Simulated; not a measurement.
Theory: DFT PBE, scalar-relativistic, plane waves, PAW. Settings: cutoff 420 eV, Γ-centred meshes spaced at most about 0.3 Å⁻¹, and about 0.25 Å⁻¹ or finer for metals (2π included), Gaussian smearing. No spin polarisation.

Temperature and zero-point effects are left out.

Two relaxed structures of RbPd4N3:

A.

```xyz
8
Lattice="3.7464 0.0000 0.0000 0.0000 3.7464 0.0000 0.0000 0.0000 10.3550" Properties=species:S:1:pos:R:3 pbc="T T T"
Rb    0.0000    0.0000    5.1775
Pd    1.8732    0.0000    7.9070
Pd    0.0000    1.8732    2.4480
Pd    1.8732    0.0000    1.1731
Pd    0.0000    1.8732    9.1819
N     1.8732    1.8732    1.8929
N     0.0000    0.0000    0.0000
N     1.8732    1.8732    8.4621
```

B.

```xyz
8
Lattice="-2.7924 2.9606 4.7042 2.7924 -2.9606 4.7042 2.7924 2.9606 -4.7042" Properties=species:S:1:pos:R:3 pbc="T T T"
Rb    2.7924    0.0000    0.0000
Pd    1.3776    2.9606   -1.4086
Pd    1.3776    2.9606    1.4086
Pd    1.4148    0.0000    6.1128
Pd    1.4148    0.0000    3.2956
N     0.0000    0.0000    8.8518
N     0.0000    0.0000    0.5566
N     0.0000    0.0000    4.7042
```

Problem. Which would you expect to be lower, and how large is the difference?

Solution. B is lower, by 65 meV/atom. A has space group P-4m2 (No. 115), 18.2 Å³/atom and no gap on its mesh; B has space group Immm (No. 71), 19.4 Å³/atom and no gap. Counting N atoms around Pd and Rb (those within 1.25 times the shortest such distance or 1.15 times the sum of covalent radii; a plus sign parts nearer from farther groups; the shortest distance is added where it is long for a bond; a slash parts the counts of unlike sites), A has Rb 8+2 from 4.2 Å, Pd 2/2+2 and B has Rb 6, Pd 1. B holds N–N pairs as short as in free N₂ molecules (shortest 1.11 Å); in A the shortest N–N distance is 3.26 Å. The lower one is the more open, so pressure narrows the difference. Even the lower one lies +0.67 eV/atom against the reference forms of the elements (uncorrected), so neither is stable at this level. In A, Rb is surrounded by 4 Pd at 3.31 Å and 4 Rb at 3.75 Å; Pd on its first site is surrounded by 2 N at 1.95 Å, 4 Pd at 2.94 Å, 2 N at 3.08 Å and 2 Rb at 3.31 Å; N on a site of symmetry 2mm has 4 Pd at 1.95–2.01 Å; 2 more sites not described. In B, around Rb lie 6 N at 2.85–2.96 Å and 12 Pd at 3.57 Å; Pd has 1 N at 2.00 Å, 3 Pd at 2.76–2.83 Å, 1 N at 3.08 Å, 2 N at 3.37 Å, 2 Pd at 3.51 Å and 3 Rb at 3.57 Å; N on a site of symmetry mm2 has 1 N at 1.11 Å and 2 Rb at 2.85 Å; 1 more site not described. Both come from invented guesses. The lowest form computed isn't among them: it has space group Amm2 (No. 38), 18.4 Å³/atom and lies 31 meV/atom below the best shown.

Cells relaxed within their symmetry can be saddle points. Some types were kept out of the candidates beforehand, so the set may lack a known form.
